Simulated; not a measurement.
# ScGa3O6 (β-Ga2O3 sites, Cm) by several functionals

All numbers come from an electronic-structure code. (Calculated; non-magnetic; the phase may be known or hypothetical.)

Structure: ScGa3O6 on the sites of β-Ga2O3 (relaxed group Cm), at its r2SCAN minimum. Space group Cm (No. 8), monoclinic; conventional cell a = 11.168 Å, b = 3.054 Å, c = 6.455 Å, β = 106.0°, 10.58 Å³ an atom. Ga is surrounded by 6 O at 1.83–2.28 Å; Ga is surrounded by 6 O at 1.90–2.06 Å; Ga is surrounded by 4 O at 1.86–1.96 Å; Sc is surrounded by 6 O at 1.99–2.33 Å; O is surrounded by 1 Ga at 1.83 Å and 2 Sc at 1.99 Å; O is surrounded by 3 Ga at 1.86–1.90 Å; O is surrounded by 4 Ga at 1.96–2.06 Å; O is surrounded by 3 Ga at 1.97–2.00 Å and 1 Sc at 2.06 Å (further sites aren't listed).

```xyz
10
Lattice="5.5781 -1.5270 -0.2556 5.5781 1.5270 -0.2556 -1.4889 0.0000 6.2810" Properties=species:S:1:pos:R:3 pbc="T T T"
Ga    6.7593    0.0000    1.8599
Ga    2.8655    0.0000    4.0586
Ga    0.1302    0.0000    5.1129
Sc    9.4242    0.0000    0.6322
O     5.1006    0.0000    1.0865
O     4.6720    0.0000    4.6476
O     0.9384    0.0000    3.3228
O     8.6141    0.0000    2.5229
O     7.7382    0.0000    4.9081
O     2.0942    0.0000    0.6976
```

Band edges at fixed r2SCAN geometry:
```
  level  k mesh  gap (eV)      kind                       edges  least direct gap (eV)
    PBE   8×8×4      2.92  indirect             Γ–M₂ (0.70) → Γ                   2.93
PBE+SOC   8×8×4      2.92  indirect  (0.354, 0.354, -0.365) → Γ                   2.93
 r2SCAN   8×8×4      3.57  indirect  (0.354, 0.354, -0.365) → Γ                   3.58
```
PBE: smearing of 0.02 eV; the others have fixed occupations.
Wave cutoffs: 420 eV, 500 eV (r2SCAN).
Points off the special ones are mesh points or PBE's searched band edges, reused at the other levels. Set aside, since their points miss a band edge that the other levels read or their mesh is too coarse: HSE06, PBE0.

The r2SCAN gap is indirect, 3.57 eV (k = (0.354, 0.354, -0.365) to Γ), below the direct gap of 3.58 eV at Γ. Least and direct gap differ so little that the kind isn't settled. Spin-orbit coupling changes the PBE gap by 0.00 eV, to 2.92 eV.

Spin-orbit coupling moves the least or the direct gap by up to 0.01 eV, so it can be left out where a tenth of an eV counts. Direct and least gap lie within 0.04 eV at some levels, so the kind of gap isn't settled.

r2SCAN (ground state on 8×8×4): The electronic dielectric tensor ε∞ is a tensor with principal values 4.01, 4.08, 4.18. Born charges, averaged over directions: Ga +3.19 to +3.35, Sc +3.68, O -2.40 to -2.08 e. The program notes that the ground state's band table doesn't vouch for all the bands that the response reads.

Only the levels marked +SOC include spin-orbit coupling.

Coordinates of k points refer to the reciprocal vectors of the primitive cell of the runs.

Cost: 6 timed runs behind this (inputs of 10 atoms) needed 17 s to 7.3 min of wall time each (median 2 min), on 2 threads of AMD EPYC 7R13 (Zen 3), plus one NVIDIA H100 GPU for 2 of the runs. For example: PBE band structure, 23 s on 2 threads; r2SCAN single point, 34 s on 2 threads; r2SCAN relaxation, 4 min on 2 threads; PBE relaxation, 7.3 min on 2 threads. Launch command of the longest: `dft run input.yaml --threads 2 --pin off --max-ram 29491MiB --backend cpu --events-out ev --progress --plain --runs-dir out`. Each time covers all that its run computed. The hosts were shared, and the program was a development build.
